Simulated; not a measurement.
Notes on ZnCu₂SiSe₄

```
Cu Zn Si Se
1.0
     7.80880    0.00000    0.00000
     0.00000    6.71970    0.00000
     0.00000    0.00000    6.44598
Cu Zn Si Se
4 2 2 8
Direct
  0.24741 0.17426 0.33723
  0.25259 0.82574 0.83723
  0.75259 0.17426 0.33723
  0.74741 0.82574 0.83723
  0.00000 0.34747 0.84124
  0.50000 0.65253 0.34124
  0.00000 0.67430 0.34510
  0.50000 0.32570 0.84510
  0.00000 0.36110 0.46320
  0.50000 0.63890 0.96320
  0.00000 0.67840 0.99610
  0.50000 0.32160 0.49610
  0.26269 0.17240 0.95890
  0.23731 0.82760 0.45890
  0.73731 0.17240 0.95890
  0.76269 0.82760 0.45890
```

Level: PBE, no spin polarisation; 420 eV; 4×4×4 Γ-centred mesh; gaussian occupations (width 0.0101 eV); the program, fixed geometry.

Formation energy: -0.37 eV an atom against the elements' usual phases (free molecules for gases, crystals otherwise, with no correction for O₂ or N₂), so it is bound against them; other compounds may still compete. Relaxing would lower it.
Band edges: Within 0.7 eV of the edges, the states project mainly on Cu d (50 %) and Se p (44 %) below the gap and on Se p (20 %), Zn s (20 %) and Se s (15 %) above it.
Stress: The pressure is 3.2 GPa (compression positive), so with the atoms held at these fractions the cell would first expand; the forces are large, so a full relaxation may end otherwise. The principal stresses 2.7, 3.2, 3.8 GPa differ, so its shape would change too.
Forces: The largest is on Se13 (and as large on other atoms): 1.19 eV/Å, components (-0.59, -0.88, 0.54). It makes 154° with the line to a nearest neighbour, Si8 at 2.24 Å, pointing away from it.
Electronic structure: The gap is 0.64 eV, direct at the points sampled.
Charges: Bader charges in e: Zn +0.75, Cu +0.36, Si +2.17, Se -0.91. In the mean Si gives up most and Se takes most.

Origin: a known structure type with other elements, at an estimated volume, so it need not be a known compound.

Time and hardware: the run behind this (16 atoms in its input) took 3.9 min of wall time on one thread (processor not recorded). The program was a development build.
